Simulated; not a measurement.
## Structure search for ErB4O

Theory: DFT PBE, scalar-relativistic, plane waves, PAW, and for the lanthanide a 4f-in-core norm-conserving potential. All cells share a 770 eV cutoff and Γ-centred k meshes spaced at most about 0.3 Å⁻¹ (about 0.25 or finer for metals, 2π included). No spin polarisation.

Energies over the elements count from the elements' standard structures at the same level (O₂ as a molecule), with no fitted energy shifts.

These are static total energies at zero pressure. The comparison covers the computed candidates alone. Weakly bound directions are ill-defined at this level, which has no dispersion term (R3m), and this can change margins and order among such cells.

Invented guesses were relaxed alike, and ends that match in structure were merged. ΔE counts from the first row. Coordination counts B or Er atoms around O (for each partner element, those within 1.25 times its shortest distance or 1.15 times the sum of covalent radii, where it is the nearest in units of that sum or under 1.3; a plus sign parts groups by distance over the sum of covalent radii). The ends were matched against large subsets of the Crystallography Open Database and the Materials Project, so a missing match doesn't prove that a structure is unreported.

| # | reached from | type and space group | atoms | Å³/atom | coordination | ΔE (meV/atom) | gap on mesh (eV) | in databases |
| --- | --- | --- | --- | --- | --- | --- | --- | --- |
| 1 | NdCu4Pd type (R3m) | R3m (No. 160) | 6 | 11.7 | O 3 | 0 | 0.00 | no match |
| 2 | random cell | P2 (No. 3) | 6 | 11.4 | O 2+2 | 111 | 0.00 | no match |
| 3 | random cell | F222 (No. 22) | 6 | 13.4 | O 2+4 | 176 | 0.00 | no match |

The lowest: Space group R3m (No. 160), trigonal, a = 3.441 Å, c = 20.456 Å. Er has 3 O at 2.12 Å and 7 B at 2.94–2.95 Å; B on a site of symmetry m is surrounded by 6 B at 1.72–1.81 Å and 2 Er at 2.94 Å; B on a site of symmetry 3m has 6 B at 1.81 Å and 1 Er at 2.95 Å; O is surrounded by 3 Er at 2.12 Å. Its energy over the elements is −0.50 eV/atom. It lies below the elements, which doesn't yet make it stable against other compounds or structures. An observed structure of this formula, if there is one, may be missing.

```cif
data_structure
_symmetry_space_group_name_H-M 'P 1'
_symmetry_Int_Tables_number 1
_cell_length_a 7.1022
_cell_length_b 7.1022
_cell_length_c 7.1022
_cell_angle_alpha 28.036
_cell_angle_beta 28.036
_cell_angle_gamma 28.036
_cell_volume 69.91
loop_
_atom_site_label
_atom_site_type_symbol
_atom_site_fract_x
_atom_site_fract_y
_atom_site_fract_z
_atom_site_occupancy
Er1 Er 0.02091 0.02091 0.02091 1
B1 B 0.63770 0.13751 0.63770 1
B2 B 0.13751 0.63770 0.63770 1
B3 B 0.63770 0.63770 0.13751 1
B4 B 0.16509 0.16509 0.16509 1
O1 O 0.65109 0.65109 0.65109 1
```

The second: Space group P2 (No. 3), monoclinic, a = 3.165 Å, b = 5.046 Å, c = 4.436 Å, β = 104.5°. Around Er lie 2 O at 2.27 Å, 4 B at 2.64–2.67 Å and 2 B at 2.90 Å; around B on its first site lie 3 B at 1.68–1.73 Å, 1 B at 2.38 Å, 1 B at 2.56 Å and 2 Er at 2.64–2.67 Å; B on its second site is surrounded by 1 O at 1.61 Å, 3 B at 1.70–1.80 Å, 1 B at 2.38 Å, 1 B at 2.56 Å, 1 O at 2.72 Å and 1 Er at 2.90 Å; O has 2 B at 1.61 Å and 2 Er at 2.27 Å. Counting B or Er atoms around O, the first has O 3 and the second has O 2+2. The first and the second both hold B–B nets. Cells relaxed within their symmetry can be saddle points.

```xyz
6
Lattice="3.1647 0.0000 0.0000 0.0000 5.0457 0.0000 -1.1118 0.0000 4.2946" Properties=species:S:1:pos:R:3 pbc="T T T"
Er    1.0265    3.6577    2.1473
B     1.8152    1.1518    1.8633
B     0.2377    1.1518    2.4313
B     2.4014    1.8215    0.3781
B    -0.3485    1.8215    3.9166
O     1.5824    3.1550    0.0000
```

Some types were kept out of the candidates beforehand, so the set may lack a known form.

The lanthanide is trivalent by construction, without f bands, f moments or other valences. The reference runs of the other elements, and any phases without the lanthanide, used 420 eV, which shifts energies against them by under 10 meV/atom. The lanthanide's reference is the lowest of its hcp, dhcp and fcc cells.
